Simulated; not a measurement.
# NiO: relaxation

input.yaml:

```yaml
crystal:
  lattice:
    - [0.0, 2.26219448, 2.26219448]
    - [2.26219448, 0.0, 2.26219448]
    - [2.26219448, 2.26219448, 0.0]
  atoms:
    - { symbol: Ni, position: [0.0, 0.0, 0.0], spin: 2.0 }
    - { symbol: O, position: [0.25, 0.25, 0.25] }
  symmetry: { detect: false, time_reversal: true }
kpoints:
  mp_grid: { grid: [9, 9, 9], shift: [0, 0, 0] }
magnetization:
  spin_polarized: true
scf:
  occupations: { method: fermi_dirac }
  lower_state_search: "off"
hamiltonian:
  pseudopotentials: { kind: paw }
  xc: pbe
  hubbard:
    projectors: all-electron-ortho-atomic
    sites: [{ species: Ni, l: d, u_eff: 2.98 }]
basis:
  ecutwfc: 420
  fft_grid_basis: typed
relax:
  max_steps: 60
  cell: { p_target: 0.0 }
output:
  forces: true
  stress: true
  eigenvalues: true
  bader: true
  populations: true
  elf: true
  write_potential: true
  volumetric_format: npy
  dos:
    e_range: [-12, 8]
    de: 0.05
    projected: { site_lists: { Ni: [Ni], O: [O] } }
checkpoint:
  read: saved_state
```

The command:

```bash
dft run input.yaml --threads 2 --pin off --max-ram 4096MiB --backend cpu --events-out ev --progress --plain --runs-dir out
```

Origin of the cell: a known structure type with other elements, at an estimated volume, so it need not be a known compound.

The smearing width isn't typed, so it takes its default of 0.1 eV.

The saved state is a converged single point of the same cell, with its larger moments on Ni1 up.

The program first moved the atoms by about 0.01 Å at random, to leave a saddle point that the symmetry would hold.

Steps («new basis» is an SCF on plane waves selected anew at the same cell):

```json
{"step": "1", "ΔF (meV/atom)": "0.0", "max force component (eV/Å)": "0.237", "P (GPa)": "6.16", "volume (Å³)": "23.15", "SCF iterations": "17", "step was": "accepted"}
{"step": "2", "ΔF (meV/atom)": "-24.5", "max force component (eV/Å)": "0.202", "P (GPa)": "3.19", "volume (Å³)": "23.61", "SCF iterations": "13", "step was": "accepted"}
{"step": "3", "ΔF (meV/atom)": "-39.8", "max force component (eV/Å)": "0.039", "P (GPa)": "-1.00", "volume (Å³)": "24.03", "SCF iterations": "13", "step was": "accepted"}
{"step": "4", "ΔF (meV/atom)": "-44.3", "max force component (eV/Å)": "0.076", "P (GPa)": "-0.67", "volume (Å³)": "23.84", "SCF iterations": "15", "step was": "accepted"}
{"step": "5", "ΔF (meV/atom)": "-50.8", "max force component (eV/Å)": "0.144", "P (GPa)": "-0.98", "volume (Å³)": "23.79", "SCF iterations": "15", "step was": "accepted"}
{"step": "6", "ΔF (meV/atom)": "-61.4", "max force component (eV/Å)": "0.195", "P (GPa)": "-1.30", "volume (Å³)": "23.65", "SCF iterations": "14", "step was": "accepted"}
{"step": "7", "ΔF (meV/atom)": "-75.1", "max force component (eV/Å)": "0.217", "P (GPa)": "-1.37", "volume (Å³)": "23.43", "SCF iterations": "11", "step was": "accepted"}
{"step": "8", "ΔF (meV/atom)": "-88.6", "max force component (eV/Å)": "0.211", "P (GPa)": "-1.37", "volume (Å³)": "23.13", "SCF iterations": "11", "step was": "accepted"}
{"step": "9", "ΔF (meV/atom)": "-108.8", "max force component (eV/Å)": "0.090", "P (GPa)": "-0.21", "volume (Å³)": "22.28", "SCF iterations": "12", "step was": "accepted"}
{"step": "10", "ΔF (meV/atom)": "-119.2", "max force component (eV/Å)": "0.202", "P (GPa)": "-0.77", "volume (Å³)": "21.55", "SCF iterations": "10", "step was": "accepted"}
{"step": "11", "ΔF (meV/atom)": "-125.1", "max force component (eV/Å)": "0.194", "P (GPa)": "0.30", "volume (Å³)": "20.69", "SCF iterations": "10", "step was": "accepted"}
{"step": "12", "ΔF (meV/atom)": "-126.7", "max force component (eV/Å)": "0.096", "P (GPa)": "1.19", "volume (Å³)": "20.40", "SCF iterations": "10", "step was": "accepted"}
{"step": "13", "ΔF (meV/atom)": "-127.9", "max force component (eV/Å)": "0.043", "P (GPa)": "-2.07", "volume (Å³)": "20.42", "SCF iterations": "9", "step was": "accepted"}
{"step": "14", "ΔF (meV/atom)": "-129.8", "max force component (eV/Å)": "0.104", "P (GPa)": "0.60", "volume (Å³)": "19.93", "SCF iterations": "8", "step was": "accepted"}
{"step": "15", "ΔF (meV/atom)": "-132.7", "max force component (eV/Å)": "0.036", "P (GPa)": "-0.71", "volume (Å³)": "19.46", "SCF iterations": "9", "step was": "accepted"}
{"step": "16", "ΔF (meV/atom)": "-130.2", "max force component (eV/Å)": "0.126", "P (GPa)": "2.66", "volume (Å³)": "18.24", "SCF iterations": "8", "step was": "rejected"}
{"step": "17", "ΔF (meV/atom)": "-137.6", "max force component (eV/Å)": "0.046", "P (GPa)": "0.51", "volume (Å³)": "18.70", "SCF iterations": "14", "step was": "accepted"}
{"step": "18", "ΔF (meV/atom)": "-138.6", "max force component (eV/Å)": "0.008", "P (GPa)": "0.08", "volume (Å³)": "18.66", "SCF iterations": "8", "step was": "accepted"}
{"step": "19", "ΔF (meV/atom)": "-134.7", "max force component (eV/Å)": "0.082", "P (GPa)": "1.91", "volume (Å³)": "18.33", "SCF iterations": "8", "step was": "rejected"}
{"step": "20", "ΔF (meV/atom)": "-138.7", "max force component (eV/Å)": "0.002", "P (GPa)": "-0.01", "volume (Å³)": "18.66", "SCF iterations": "14", "step was": "accepted"}
{"step": "21", "ΔF (meV/atom)": "-212.2", "max force component (eV/Å)": "0.002", "P (GPa)": "8.08", "volume (Å³)": "18.66", "SCF iterations": "9", "step was": "new basis"}
{"step": "22", "ΔF (meV/atom)": "-229.0", "max force component (eV/Å)": "0.001", "P (GPa)": "5.76", "volume (Å³)": "18.75", "SCF iterations": "7", "step was": "accepted"}
{"step": "23", "ΔF (meV/atom)": "-243.7", "max force component (eV/Å)": "0.002", "P (GPa)": "2.00", "volume (Å³)": "19.00", "SCF iterations": "6", "step was": "accepted"}
{"step": "24", "ΔF (meV/atom)": "-248.5", "max force component (eV/Å)": "0.000", "P (GPa)": "0.04", "volume (Å³)": "19.13", "SCF iterations": "6", "step was": "accepted"}
{"step": "25", "ΔF (meV/atom)": "-248.5", "max force component (eV/Å)": "0.000", "P (GPa)": "0.00", "volume (Å³)": "19.13", "SCF iterations": "4", "step was": "accepted"}
{"step": "26", "ΔF (meV/atom)": "-251.1", "max force component (eV/Å)": "0.000", "P (GPa)": "0.38", "volume (Å³)": "19.13", "SCF iterations": "8", "step was": "new basis"}
{"step": "27", "ΔF (meV/atom)": "-251.2", "max force component (eV/Å)": "0.000", "P (GPa)": "0.09", "volume (Å³)": "19.16", "SCF iterations": "5", "step was": "accepted"}
{"step": "28", "ΔF (meV/atom)": "-251.2", "max force component (eV/Å)": "0.000", "P (GPa)": "0.00", "volume (Å³)": "19.17", "SCF iterations": "4", "step was": "accepted"}
{"step": "29", "ΔF (meV/atom)": "-251.2", "max force component (eV/Å)": "0.000", "P (GPa)": "0.01", "volume (Å³)": "19.17", "SCF iterations": "6", "step was": "new basis"}
```

Step 1, with forces in eV/Å:

```xyz
2
Lattice="0.000 2.262 2.262 2.262 0.000 2.262 2.262 2.262 0.000" Properties=species:S:1:pos:R:3:forces:R:3 pbc="T T T" step=1
Ni    0.001   -0.010   -0.002   -0.074    0.237   -0.025
O     1.133    1.140    1.135    0.074   -0.237    0.025
```

Step 2, with forces in eV/Å:

```xyz
2
Lattice="-0.006 2.251 2.244 2.302 -0.063 2.301 2.244 2.249 -0.005" Properties=species:S:1:pos:R:3:forces:R:3 pbc="T T T" step=2
Ni   -0.012    0.003   -0.015   -0.101    0.202   -0.074
O     1.150    1.105    1.152    0.101   -0.202    0.074
```

Step 3, with forces in eV/Å:

```xyz
2
Lattice="-0.023 2.239 2.196 2.348 -0.164 2.337 2.201 2.233 -0.016" Properties=species:S:1:pos:R:3:forces:R:3 pbc="T T T" step=3
Ni   -0.038    0.029   -0.042   -0.002   -0.039   -0.027
O     1.173    1.047    1.174    0.002    0.039    0.027
```

Step 4, with forces in eV/Å:

```xyz
2
Lattice="-0.045 2.265 2.153 2.332 -0.185 2.293 2.176 2.249 -0.029" Properties=species:S:1:pos:R:3:forces:R:3 pbc="T T T" step=4
Ni   -0.042    0.023   -0.053    0.010   -0.045   -0.076
O     1.160    1.058    1.160   -0.010    0.045    0.076
```

Step 5, with forces in eV/Å:

```xyz
2
Lattice="-0.074 2.304 2.123 2.317 -0.194 2.242 2.161 2.268 -0.038" Properties=species:S:1:pos:R:3:forces:R:3 pbc="T T T" step=5
Ni   -0.039    0.016   -0.062    0.038   -0.057   -0.144
O     1.143    1.077    1.146   -0.038    0.057    0.144
```

Step 6, with forces in eV/Å:

```xyz
2
Lattice="-0.105 2.347 2.086 2.317 -0.197 2.178 2.156 2.280 -0.037" Properties=species:S:1:pos:R:3:forces:R:3 pbc="T T T" step=6
Ni   -0.033    0.010   -0.076    0.075   -0.035   -0.195
O     1.128    1.097    1.135   -0.075    0.035    0.195
```

Step 7, with forces in eV/Å:

```xyz
2
Lattice="-0.131 2.383 2.049 2.336 -0.191 2.109 2.171 2.278 -0.026" Properties=species:S:1:pos:R:3:forces:R:3 pbc="T T T" step=7
Ni   -0.021    0.005   -0.091    0.073   -0.008   -0.217
O     1.117    1.112    1.126   -0.074    0.008    0.217
```

Step 8, with forces in eV/Å:

```xyz
2
Lattice="-0.149 2.403 2.007 2.367 -0.185 2.043 2.195 2.267 -0.013" Properties=species:S:1:pos:R:3:forces:R:3 pbc="T T T" step=8
Ni   -0.010    0.003   -0.107    0.038   -0.005   -0.211
O     1.116    1.117    1.118   -0.038    0.005    0.211
```

Step 9, with forces in eV/Å:

```xyz
2
Lattice="-0.176 2.413 1.921 2.410 -0.183 1.928 2.228 2.238 -0.002" Properties=species:S:1:pos:R:3:forces:R:3 pbc="T T T" step=9
Ni    0.004   -0.001   -0.143   -0.090    0.054   -0.079
O     1.115    1.117    1.106    0.090   -0.054    0.079
```

Step 10, with forces in eV/Å:

```xyz
2
Lattice="-0.208 2.441 1.818 2.449 -0.207 1.817 2.240 2.231 0.002" Properties=species:S:1:pos:R:3:forces:R:3 pbc="T T T" step=10
Ni   -0.007    0.003   -0.166    0.202   -0.109   -0.128
O     1.130    1.112    1.078   -0.202    0.109    0.128
```

Step 11, with forces in eV/Å:

```xyz
2
Lattice="-0.217 2.460 1.704 2.478 -0.220 1.707 2.262 2.247 -0.004" Properties=species:S:1:pos:R:3:forces:R:3 pbc="T T T" step=11
Ni    0.008   -0.005   -0.191   -0.194    0.123   -0.101
O     1.126    1.125    1.044    0.194   -0.122    0.100
```

Step 12, with forces in eV/Å:

```xyz
2
Lattice="-0.222 2.462 1.685 2.455 -0.237 1.700 2.226 2.248 -0.008" Properties=species:S:1:pos:R:3:forces:R:3 pbc="T T T" step=12
Ni   -0.004    0.004   -0.215    0.057   -0.096    0.070
O     1.122    1.113    1.061   -0.057    0.096   -0.070
```

Step 13, with forces in eV/Å:

```xyz
2
Lattice="-0.253 2.477 1.685 2.474 -0.254 1.686 2.219 2.223 0.001" Properties=species:S:1:pos:R:3:forces:R:3 pbc="T T T" step=13
Ni   -0.001   -0.001   -0.224    0.043    0.002    0.005
O     1.114    1.111    1.069   -0.042   -0.003   -0.005
```

Step 14, with forces in eV/Å:

```xyz
2
Lattice="-0.261 2.475 1.647 2.475 -0.258 1.644 2.217 2.214 0.000" Properties=species:S:1:pos:R:3:forces:R:3 pbc="T T T" step=14
Ni    0.000   -0.002   -0.228    0.025    0.005   -0.104
O     1.110    1.108    1.052   -0.025   -0.005    0.104
```

Step 15, with forces in eV/Å:

```xyz
2
Lattice="-0.288 2.482 1.603 2.482 -0.286 1.600 2.196 2.194 0.000" Properties=species:S:1:pos:R:3:forces:R:3 pbc="T T T" step=15
Ni    0.000   -0.002   -0.279    0.014    0.003    0.036
O     1.100    1.098    1.081   -0.014   -0.003   -0.036
```

Step 17, with forces in eV/Å:

```xyz
2
Lattice="-0.331 2.481 1.548 2.481 -0.334 1.550 2.146 2.148 0.002" Properties=species:S:1:pos:R:3:forces:R:3 pbc="T T T" step=17
Ni    0.006    0.003   -0.337   -0.015   -0.002   -0.046
O     1.071    1.069    1.113    0.015    0.002    0.046
```

Step 21, with forces in eV/Å:

```xyz
2
Lattice="-0.333 2.485 1.538 2.485 -0.333 1.538 2.152 2.152 0.000" Properties=species:S:1:pos:R:3:forces:R:3 pbc="T T T" step=21
Ni    0.002   -0.001   -0.381    0.000    0.000   -0.002
O     1.078    1.075    1.151    0.000    0.000    0.002
```

Step 22, with forces in eV/Å:

```xyz
2
Lattice="-0.357 2.503 1.528 2.503 -0.357 1.528 2.146 2.146 0.000" Properties=species:S:1:pos:R:3:forces:R:3 pbc="T T T" step=22
Ni    0.002    0.000   -0.381   -0.001   -0.001    0.000
O     1.074    1.072    1.147    0.001    0.001    0.000
```

Step 23, with forces in eV/Å:

```xyz
2
Lattice="-0.392 2.532 1.517 2.532 -0.392 1.517 2.141 2.141 0.000" Properties=species:S:1:pos:R:3:forces:R:3 pbc="T T T" step=23
Ni    0.002    0.000   -0.378   -0.001   -0.001   -0.002
O     1.072    1.069    1.138    0.001    0.001    0.002
```

Step 26, with forces in eV/Å:

```xyz
2
Lattice="-0.434 2.559 1.504 2.559 -0.434 1.504 2.125 2.125 0.000" Properties=species:S:1:pos:R:3:forces:R:3 pbc="T T T" step=26
Ni    0.002   -0.001   -0.375    0.000    0.000    0.000
O     1.064    1.062    1.128    0.000    0.000    0.000
```

Step 29, with forces in eV/Å:

```xyz
2
Lattice="-0.440 2.564 1.502 2.564 -0.440 1.502 2.124 2.124 0.000" Properties=species:S:1:pos:R:3:forces:R:3 pbc="T T T" step=29
Ni    0.002   -0.001   -0.375    0.000    0.000    0.000
O     1.064    1.061    1.127    0.000    0.000    0.000
```

```
Free energy lowered by                                  : 251.2 meV/atom
Volume change                                           : -17.21 %
Final pressure                                          : 0.01 GPa
Relaxation steps listed                                 : 29
Gap on the mesh                                         : 0.95 eV
Site moments at the end (small spheres, which read low) : Ni1 +1.7 μB
Total moment                                            : 2.00 μB
```

Caveats: the magnetic state was chosen at the start cell and may not be the lowest after relaxing; the program displaced the start to leave a saddle point.

It ran for 12 min on 2 threads of Arm Neoverse V2, on a shared host, peak memory 0.64 GiB, from a saved density.
